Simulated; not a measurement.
# Calculated quadrupolar parameters for WO₃ at a changed volume

The cell is a refined structure from the COD, relaxed with PBE at fixed cell and then changed (volume scaled by 0.94, ions relaxed).

```xyz
12
Lattice="7.1490 0.0000 0.0000 -3.5745 6.1912 0.0000 0.0000 0.0000 3.8194" Properties=species:S:1:pos:R:3 pbc="T T T"
W     3.5745    0.0000    0.0000
W     1.7873    3.0956    0.0000
W    -1.7873    3.0956    0.0000
O     3.5745    0.0000    1.9097
O     1.7873    3.0956    1.9097
O    -1.7873    3.0956    1.9097
O     0.0000    2.5700    0.0000
O     4.9233    1.2850    0.0000
O     1.3488    4.9062    0.0000
O     3.5745    3.6212    0.0000
O    -1.3488    4.9062    0.0000
O     2.2257    1.2850    0.0000
```

Atoms are numbered from 1 in the order listed; like atoms form one site, named after its first atom.

Computed with an electronic-structure code: DFT, PBE, plane waves and PAW, scalar-relativistic, 420 eV cutoff, Γ-centred 5×5×8 k-points, Fermi–Dirac smearing 0.02 eV.

Conventions: |V_zz| ≥ |V_yy| ≥ |V_xx|, η = (V_xx − V_yy)/V_zz, C_Q = eQV_zz/h. Directions are in the Cartesian axes of the cell vectors above, for the atom listed; none is given where the gradient is under 0.02 or η is above 0.95.

Question: Give the quadrupolar parameters of the distinct sites.

Answer: 

```tsv
site	first atom	first shell	V_zz (10²¹ V/m²)	η	direction of V_zz (x, y, z)
W	1	6 O at 1.86–1.91 Å	15.18	0.36	0.00 0.00 1.00
O4	4	2 W at 1.91 Å, angle 180°	3.49	0.30	0.00 0.00 1.00
O7	7	2 W at 1.86 Å, angle 147°	1.28	0.30	1.00 0.00 0.00
```

At O4 V_zz points along the line of its two bonds (within 1°). At O7 V_zz runs parallel to the line that joins its two neighbours (within 1°).

Without spin–orbit coupling the gradients at and beside W can be off by some per cent, at some sites by more. At this changed cell the PBE pressure is 15 GPa.

Run time: the run behind this (12 atoms in its input) took 11 s of wall time on 4 threads of Arm Neoverse V2, with a peak memory of 0.66 GiB. The command was `dft run input.yaml --threads 4 --pin off --max-ram 8192MiB --backend cpu --events-out ev --progress --plain --runs-dir out`. The host was shared, so the time is rough. The program was a development build.
